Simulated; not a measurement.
This guess for Si₄Mo₃ is about to be relaxed.

```cif
data_structure
_symmetry_space_group_name_H-M 'P 1'
_symmetry_Int_Tables_number 1
_cell_length_a 4.2743
_cell_length_b 4.2743
_cell_length_c 7.9513
_cell_angle_alpha 90.000
_cell_angle_beta 90.000
_cell_angle_gamma 120.000
_cell_volume 125.81
loop_
_atom_site_label
_atom_site_type_symbol
_atom_site_fract_x
_atom_site_fract_y
_atom_site_fract_z
_atom_site_occupancy
Si1 Si 0.00000 0.00000 0.74129 1
Si2 Si 0.00000 0.00000 0.25871 1
Si3 Si 0.33333 0.66667 0.12701 1
Si4 Si 0.66667 0.33333 0.87299 1
Mo1 Mo 0.50000 0.00000 0.50000 1
Mo2 Mo 0.00000 0.50000 0.50000 1
Mo3 Mo 0.50000 0.50000 0.50000 1
```

The calculation used DFT PBE, scalar-relativistic, plane waves, PAW. Cutoff 420 eV, Gaussian smearing, Γ-centred meshes. Cell and atoms relax first on a coarse mesh, the cell is then made exact in the group found at 0.06 to 0.08 Å, and last on a converged mesh; the steps can't lower the symmetry of their start. No spin polarisation.

A guess keeps its type if space group and coordination stay and the shape of the cell changes little (axis ratios within about 15 %, angles within 6°); the volume may change.

Q: Will the relaxed cell still be of the starting type?

A: It doesn't keep its type. The symmetry goes from P-3m1 (No. 164) to P6/mmm (No. 191). The volume per atom shrinks by 15.3 %, from 18.0 to 15.2 Å³. The shortest distance goes from 2.14 Å (Mo–Mo) to 2.22 Å (Si–Si). Counting neighbours within 15 % of an atom's shortest distance, the start has Mo 4, Si 3/9 and the end Mo 12, Si 2/9. In detail, at the end around Si on a site of symmetry 6mm lie 2 Si at 2.22–2.23 Å, 6 Mo at 2.85 Å and 6 Si at 3.24 Å; around Si on a site of symmetry -6m2 lie 6 Mo at 2.69 Å, 3 Si at 3.04 Å and 6 Si at 3.24 Å; Mo has 4 Mo at 2.63 Å and 8 Si at 2.69–2.85 Å.

Space group P6/mmm (No. 191). a = 5.260 Å, b = 5.260 Å, c = 4.449 Å, α = 90.00°, β = 90.00°, γ = 120.00°
| atom | site | symmetry | x | y | z |
| --- | --- | --- | --- | --- | --- |
| Si | 2e | 6mm | 0.0000 | 0.0000 | 0.7490 |
| Si | 2c | -6m2 | 0.3333 | 0.6667 | 0.0000 |
| Mo | 3g | mmm | 0.5000 | 0.0000 | 0.5000 |

Energies over the elements count from the elements' standard structures at the same level, with no fitted energy shifts.

Q: At what energy does it end?

A: +0.09 eV/atom. It can't be a ground state, since the elements alone are lower.

The last run used a 6×6×8 mesh (in the run's order of axes) for its 7-atom cell and Gaussian smearing of 0.10 eV. A structure relaxed within its symmetry needn't be a true minimum. Another cell of the same search, in I4/mmm, lies 0.53 eV/atom lower, so this cell isn't the stable form at this level.

In counts of neighbours, a slash parts the counts of unlike sites.

Wall times with 7 atoms in the input, where recorded: PBE single point, 12 s; PBE cell relaxation (3 runs), 31 s to 3 min each. They ran on one thread of Intel Xeon 6975P-C (Granite Rapids). Launch command: `dft run input.yaml --threads 1 --pin off --max-ram 2560MiB --backend cpu --events-out ev --progress --plain --runs-dir out`. Each time covers all that its run computed. The hosts were shared, and the program was a development build.
